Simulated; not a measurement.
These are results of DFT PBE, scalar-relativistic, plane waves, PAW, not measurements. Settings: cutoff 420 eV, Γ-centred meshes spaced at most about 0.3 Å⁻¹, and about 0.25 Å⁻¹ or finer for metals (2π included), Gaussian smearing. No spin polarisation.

Temperature and zero-point effects are left out.

Two relaxed structures of Sr₃Cd:

A. Space group R-3c (No. 167), trigonal, a = 7.931 Å, c = 22.386 Å. Around Sr lie 2 Cd at 3.28 Å; Cd has 6 Sr at 3.28 Å.

B. Space group Fm-3m (No. 225), cubic, a = 8.744 Å. Sr on a site of symmetry m-3m has 8 Sr at 3.79 Å and 6 Cd at 4.37 Å; Sr on a site of symmetry -43m has 4 Cd at 3.79 Å, 4 Sr at 3.79 Å and 6 Sr at 4.37 Å; Cd is surrounded by 8 Sr at 3.79 Å and 6 Sr at 4.37 Å.

**Question.** Which form is favoured at zero pressure, and by what margin per atom?

**Answer.** A is lower, by 29 meV/atom. A has space group R-3c (No. 167), 50.8 Å³/atom and no gap on its mesh; B has the BiF3 (D0_3) type, space group Fm-3m (No. 225), 41.8 Å³/atom and no gap. Counting all near atoms (those within 1.25 times the shortest distance at each site; a plus sign parts nearer from farther groups), A has Sr 2, Cd 6 and B has Sr 8+6, Cd 8+6. The lower one is the more open, so pressure narrows the difference. Both come from invented guesses.

The k mesh leaves some 4 meV/atom of noise in the energy of each metallic cell. Cells relaxed within their symmetry can be saddle points.
